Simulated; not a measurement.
Theory: DFT PBE, scalar-relativistic, plane waves, PAW. The screen uses 420 eV, coarse Γ-centred meshes (up to 0.6 Å⁻¹ on the start cell), Gaussian smearing of 0.15 eV, tolerances of 0.08 eV/Å and 0.8 GPa and 16 steps at most, with the symmetry of each start kept. Magnetic atoms start with parallel moments. Energies are free energies per atom, good to about 0.1 eV/atom between metallic cells, end volumes are rough, and groups of ends are read at 0.1 Å.

Four unrelaxed guesses for Mn₃AlN₃:

A.

```
Mn Al N
1.0
     3.25177    0.00000    0.00000
     0.00000    3.25177    0.00000
     0.00000    0.00000    7.52487
Mn Al N
3 1 3
Direct
  0.50000 0.50000 0.27780
  0.50000 0.50000 0.72220
  0.00000 0.00000 0.00000
  0.00000 0.00000 0.50000
  0.00000 0.00000 0.33540
  0.00000 0.00000 0.66460
  0.50000 0.50000 0.00000
```

B.

```
Mn Al N
1.0
     2.47724    1.43023    4.47089
    -2.47724    1.43023    4.47089
     0.00000   -2.86047    4.47089
Mn Al N
3 1 3
Direct
  0.69126 0.69126 0.69126
  0.30874 0.30874 0.30874
  0.50000 0.50000 0.50000
  0.00000 0.00000 0.00000
  0.00000 0.00000 0.50000
  0.50000 0.00000 0.00000
  0.00000 0.50000 0.00000
```

C.

```
Mn Al N
1.0
     3.12892    1.80648    2.78264
    -3.12892    1.80648    2.78264
     0.00000   -3.61296    2.78264
Mn Al N
3 1 3
Direct
  0.50000 0.50000 0.00000
  0.00000 0.50000 0.50000
  0.50000 0.00000 0.50000
  0.00000 0.00000 0.00000
  0.00000 0.00000 0.50000
  0.50000 0.00000 0.00000
  0.00000 0.50000 0.00000
```

D.

```
Mn Al N
1.0
     5.32358    0.00000    0.00000
    -2.66179    4.61035    0.00000
     0.00000    0.00000    4.00572
Mn Al N
3 1 3
Direct
  0.50000 0.00000 0.00000
  0.00000 0.50000 0.00000
  0.50000 0.50000 0.00000
  0.00000 0.00000 0.00000
  0.00000 0.00000 0.50000
  0.33333 0.66667 0.00000
  0.66667 0.33333 0.00000
```

Task: One of them relaxes into the lowest structure of the screen. Which, and where do the others end?

Result: C: its symmetry rises from R-3m to Pm-3m. Mn is surrounded by 4 N at 2.02 Å, 4 Al at 2.85 Å and 8 Mn at 2.85 Å; around Al lie 6 N at 2.02 Å and 12 Mn at 2.85 Å; N has 2 Al at 2.02 Å and 4 Mn at 2.02 Å.

| guess | start group | E start (eV/atom) | end group | E end (eV/atom) | V start (Å³/atom) | V end (Å³/atom) |
| --- | --- | --- | --- | --- | --- | --- |
| A | P4/mmm | 3.26 | P4/mmm | 0.32 | 11.4 | 9.6 |
| B | R-3m | 1.78 | R-3m | 0.79 | 13.6 | 11.1 |
| C | R-3m | 0.55 | Pm-3m | 0.00 | 13.5 | 9.4 |
| D | P6/mmm | 2.03 | P6/mmm | 0.98 | 14.0 | 17.7 |

Energies count from the lowest end of the screen.

Other magnetic orders may lie lower. Some candidate types were left out of the draw beforehand, so a known form may be missing.

Cost: 4 of the runs behind this (PBE cell relaxation; inputs of 7 atoms) took 33 to 84 s of wall time each, on one thread of Intel Xeon Platinum 8124M (Skylake/Cascade Lake). Launch command: `dft run input.yaml --threads 1 --pin off --max-ram 2560MiB --backend cpu --events-out ev --progress --plain --runs-dir out`. The hosts were shared, so the times are rough. The program was a development build.
